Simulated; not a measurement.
Two states of Mn

```
Mn
1.0
     1.26894    2.30660    0.00628
    -1.28794    2.31757   -0.02051
     0.08675   -0.02661    8.66347
Mn
4
Cartesian
  1.3319 2.3043 8.5791
  0.0393 0.0246 4.3597
  0.1427 1.5198 6.5791
  0.0201 3.1587 2.1547
```

Level: r2SCAN; 500 eV; 8×8×2 (shifted by 0.5, 0, 0 steps) mesh; methfessel-paxton occupations (width 0.0164 eV); the program, fixed geometry.

State A: Mn1 up, Mn2 up, Mn3 down, Mn4 down (collinear spin). State B: Mn1 down, Mn2 up, Mn3 up, Mn4 down (collinear spin).

**Question.** Compare the two self-consistent states.

**Answer.** State B is lower by 61.6 meV an atom at zero smearing.

```csv
state,free energy (meV/atom),largest moment in a small sphere (μB),net moment (μB/cell),gap on mesh (eV),pressure (GPa),largest force (eV/Å)
A,61.6,3.33,0.09,metal,11.7,1.04
B,0.0,3.32,0.04,metal,10.4,1.07
```

Origin: a cell with some sites substituted, so it need not be a known compound. Caveats: the k mesh is coarse if the cell is a metal; atoms or cell far from equilibrium.

Of two timed runs behind this (inputs of 4 atoms), the shorter took 2.5 min of wall time and the longer 2.8 min, on one thread (processor not recorded). The program was a development build.
